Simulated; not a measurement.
An input:

```yaml
crystal:
  lattice:
    - [4.4809358315, 0.0, 0.0]
    - [-2.2404679157, 3.8806042628, 0.0]
    - [0.0, 0.0, 2.6812541478]
  atoms:
    - { symbol: Ag, position: [0.0, 1.0, 0.0] }
    - { symbol: Ag, position: [0.3333333333, 0.6666666667, 0.5] }
    - { symbol: Ag, position: [0.6666666667, 0.3333333333, 0.5] }
hamiltonian:
  xc: r2scan
  pseudopotentials:
    kind: paw
    paw:
      Ag: "pseudopotentials/Ag.paw"
basis:
  ecutwfc: 500
  fft_grid_basis: typed
kpoints:
  mp_grid: { grid: [9, 9, 13], shift: [0, 0, 0] }
magnetization:
  spin_polarized: false
scf:
  occupations: { method: fermi_dirac, width: 0.1 }
  lower_state_search: "off"
output:
  stress: true
  write_density: true
  write_potential: true
  elf: true
  volumetric_format: npy
```

Output

```
Engine: dft, x86_64-unknown-linux-gnu
Pseudopotentials: kind: paw
Pseudopotential: Ag, paw, valence charge 19, recommended cutoff 500 eV (meta_gga) 
Functional definition: r2SCAN
  parameter k0 = 0.174
  parameter k1 = 0.065
  parameter a1 = 4.9479
  exchange = r2scan_x(k0 = k0, k1 = k1, a1 = a1)
  correlation = r2scan_c
Crystal: 3 atoms, lattice volume = 46.624 Å³
Basis set: ecut = 500 eV, 1179 PW (Γ), exchange–correlation on 144×144×80 points (64 copies of the dense FFT grid, shifted against one another)
Bands: 35, of which v1, the nominal top of the filled ones, is band 29 counted from 1 (28 counted from 0)
Symmetry: 24 space group operations
Space group: P6/mmm (ITA 191), of the structure as read, at distance tolerance 3.6e-5 Å
k-points: 84 of 1053
Non-local potential: Ag, projectors of the file, l = 0: 3, l = 1: 2, l = 2: 2, l = 3: 1
PAW form: soft (Blöchl's): semilocal exchange-correlation on the pseudo side does not see the compensation charge
PAW frozen core: Ag, regenerated for the run's functional (the file was generated under x = pbe(κ = 0.804, μ = 0.2195149727645171), c = pbe(β = 0.06672455060314922))
PAW one-centre angular grid: Ag, 590 points (default); XC on 160 Gauss nodes
Initial density: superposition of atomic densities (neutral atoms: chi_scale 0, normalization atom), corrected by the library's trained network
Initial wavefunctions: pseudopotential atomic-orbital guess
Functional: x = r2scan, c = r2scan; τ floored in thin density (d = 2e-4 eV/Å³)
SCF iter   1: F=-22811.322191 eV  HF=-22811.342645 eV  |F-HF|=2.05e-2  |Δ(HF+E_count)|=         —  Δρ=1.11e-2  dr2=4.99e-2  dr2_τ=3.15e-3  ethr=1.77e-3  ⟨swp⟩=5.4  Hψ=10396  notcnv=0  defer=27
SCF iter   2: F=-22811.337813 eV  HF=-22811.339778 eV  |F-HF|=1.97e-3  |Δ(HF+E_count)|=   2.87e-3  Δρ=5.94e-3  dr2=1.19e-2  dr2_τ=1.23e-3  ethr=8.75e-5  ⟨swp⟩=2.1  Hψ=5184  notcnv=0  defer=36
SCF iter   3: F=-22811.339987 eV  HF=-22811.340045 eV  |F-HF|=5.81e-5  |Δ(HF+E_count)|=   2.67e-4  Δρ=1.68e-3  dr2=1.14e-3  dr2_τ=6.10e-5  ethr=2.09e-5  ⟨swp⟩=2.0  Hψ=4536  notcnv=0  defer=36
SCF iter   4: F=-22811.340260 eV  HF=-22811.340215 eV  |F-HF|=4.46e-5  |Δ(HF+E_count)|=   1.70e-4  Δρ=4.18e-4  dr2=3.92e-5  dr2_τ=5.16e-6  ethr=1.99e-6  ⟨swp⟩=2.0  Hψ=4435  notcnv=0  defer=36
SCF iter   5: F=-22811.340269 eV  HF=-22811.340263 eV  |F-HF|=5.25e-6  |Δ(HF+E_count)|=   4.82e-5  Δρ=9.40e-5  dr2=3.77e-6  dr2_τ=1.96e-7  ethr=6.87e-8  ⟨swp⟩=2.0  Hψ=5011  notcnv=0  defer=36
SCF iter   6: F=-22811.340271 eV  HF=-22811.340270 eV  |F-HF|=1.70e-7  |Δ(HF+E_count)|=   7.05e-6  Δρ=3.78e-5  dr2=5.27e-7  dr2_τ=3.65e-8  ethr=6.61e-9  ⟨swp⟩=2.0  Hψ=4239  notcnv=0  defer=36
SCF iter   7: F=-22811.340271 eV  HF=-22811.340271 eV  |F-HF|=4.91e-8  |Δ(HF+E_count)|=   3.53e-7  Δρ=1.45e-5  dr2=9.44e-8  dr2_τ=6.84e-9  ethr=1.75e-10  ⟨swp⟩=11.0  Hψ=18943  notcnv=0
SCF 1 converged in 7 iterations: F = -22811.340271 eV  dr2 = 9.44e-8
SCF converged after 7 iterations
Free energy (F): -22811.340271 eV
Harris-Foulkes:  -22811.340271 eV  (|F-HF|=4.91e-8)
Internal energy: -22811.315683 eV  (E = F + TS)
E sigma→0 (E₀):  -22811.327977 eV
Entropy (-TS):   -0.024588 eV (-8.196 meV/atom)
Fermi energy:    19.614354 eV
--- Per-component energies (eV) ---
  E_band       = -654.391638
  E_kinetic    = 1590.507650
  E_local      = -6183.984803  (includes V_loc(G=0)·N_el)
  E_nonlocal   = 242.758446
  E_hartree    = 2856.876979
  E_xc         = -538.534138
  E_vxc        = -793.372702  (∫ρ·V_xc dr)
  E_paw        = -11766.672049  (= ΣΔE_a)
  E_vpaw       = -1281.042365  (= ΣTr[D̂ρ^β])
  E_aug_tail   = 0.000180  (compensation charges beyond the density's cutoff)
  E_vtau       = 56.966376  (kinetic-family band-sum trace: ∫τ·v_τ [+ j·A + Jᵃ·Aᵃ] dr)
  E_ewald      = -9010.740017
  E_core_change = -1.527932  (= ΣΔE_core)
  E_smearing   = -0.024588  (= −TS)
  E_closure    = 0.000000  (closes the sum)
  Σ components = -22811.340271   (vs F -22811.340271, Δ=0.00e0)
--- Stress (GPa, compression-positive) ---
       18.274716      -0.000000       0.000000
       -0.000000      18.274716       0.000000
        0.000000       0.000000      17.700771
  P = ⅓ Tr σ = 18.0834 GPa (180.834 kbar)
--- Band table (eV; the first three rows and the last of 84) ---
  k-point 0: bands = ["-75.4189", "-75.3750", "-75.3065", "-38.1352", "-38.1352", "-37.9806", "-37.9806", "-37.9251", "-37.8789", "-37.8620", "-37.8620", "-37.8334", "10.8865", "12.1538", "13.4888", "13.6894", "13.7833", "13.7833", "13.9118", "13.9118", "14.3803", "14.3803", "14.9797", "14.9797", "15.0614", "15.0614", "16.3337", "16.3337", "24.7114", "24.7114", "24.7320", "24.7320", "25.4462", "25.7373", "32.9340"]
  k-point 1: bands = ["-75.4178", "-75.3740", "-75.3056", "-38.1340", "-38.1340", "-37.9778", "-37.9778", "-37.9369", "-37.8905", "-37.8627", "-37.8627", "-37.8458", "11.0329", "12.2782", "13.6512", "13.7054", "13.7054", "13.8079", "13.8239", "13.8239", "14.2924", "14.2924", "15.0602", "15.0602", "15.0938", "15.0938", "16.2846", "16.2846", "24.8858", "24.8858", "24.8965", "24.8965", "25.4980", "25.7845", "31.8558"]
  k-point 2: bands = ["-75.4148", "-75.3713", "-75.3030", "-38.1306", "-38.1306", "-37.9699", "-37.9699", "-37.9696", "-37.9228", "-37.8802", "-37.8647", "-37.8647", "11.4399", "12.6345", "13.4465", "13.4465", "13.5971", "13.5971", "14.1170", "14.1711", "14.2166", "14.2166", "15.0264", "15.0264", "15.2933", "15.2933", "16.1778", "16.1778", "25.3174", "25.3174", "25.4194", "25.4194", "25.6672", "25.9272", "29.6696"]
  k-point 83: bands = ["-75.3793", "-75.3793", "-75.2905", "-38.1608", "-38.1086", "-38.1086", "-38.0204", "-38.0128", "-38.0128", "-37.8896", "-37.8896", "-37.8879", "12.1441", "13.0368", "13.1100", "13.1100", "13.4316", "13.4316", "13.9972", "13.9972", "14.7613", "14.7613", "14.9449", "16.2473", "16.3476", "16.6091", "16.6091", "20.3743", "21.9690", "21.9690", "24.6778", "24.6778", "25.3621", "32.3768", "32.8769"]
```

Command:

```sh
dft run input.yaml --threads 1 --pin off --max-ram 3584MiB --backend cpu --events-out ev --progress --plain --runs-dir out
```

On 1 thread of Intel(R) Xeon(R) Platinum 8259CL CPU @ 2.50GHz (Skylake/Cascade Lake) (shared host) this took about 30 s of wall time and 29 s of CPU time.
